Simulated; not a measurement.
Input and command of a plane-wave DFT calculation:

```yaml
crystal:
  lattice:
    - [0.0, 3.2149474887, 3.2149474887]
    - [3.2149474887, 0.0, 3.2149474887]
    - [3.2149474887, 3.2149474887, 0.0]
  atoms:
    - { symbol: Ta, position: [0.0, 0.0, 0.0], spin: 1.26 }
    - { symbol: O, position: [0.5, 0.5, 0.5], spin: -1.71 }
    - { symbol: O, position: [0.25, 0.25, 0.25], spin: -0.61 }
    - { symbol: O, position: [0.75, 0.75, 0.75], spin: -0.61 }
basis:
  ecutwfc: 500
kpoints:
  mp_grid: { grid: [6, 6, 6] }
hamiltonian:
  xc: r2scan
scf:
  occupations: { method: gaussian, width: 0.1 }
  lower_state_search: "off"
output:
  forces: true
  stress: true
  eigenvalues: true
  populations: true
magnetization:
  spin_polarized: true
relax:
  adjacent_minimum: "off"
  f_tol: 0.04
  max_steps: 70
  cell: { stress_tol: 0.4 }
```

```bash
dft run input.yaml --threads 1 --pin off --max-ram 3072MiB --backend cpu --events-out ev --progress --plain --runs-dir out
```

Processor: Arm Neoverse V2, 1 thread, on a host shared with other jobs.

Question: How long does it run, and how much memory does it take?

Answer: About 100 s on 1 thread of Arm Neoverse V2 (shared host), peak memory 0.56 GiB. It solves 22 bands at 16 k points (the mesh reduced by symmetry) with about 869 plane waves (on the last cell), in 95 SCF iterations over 8 ionic steps.
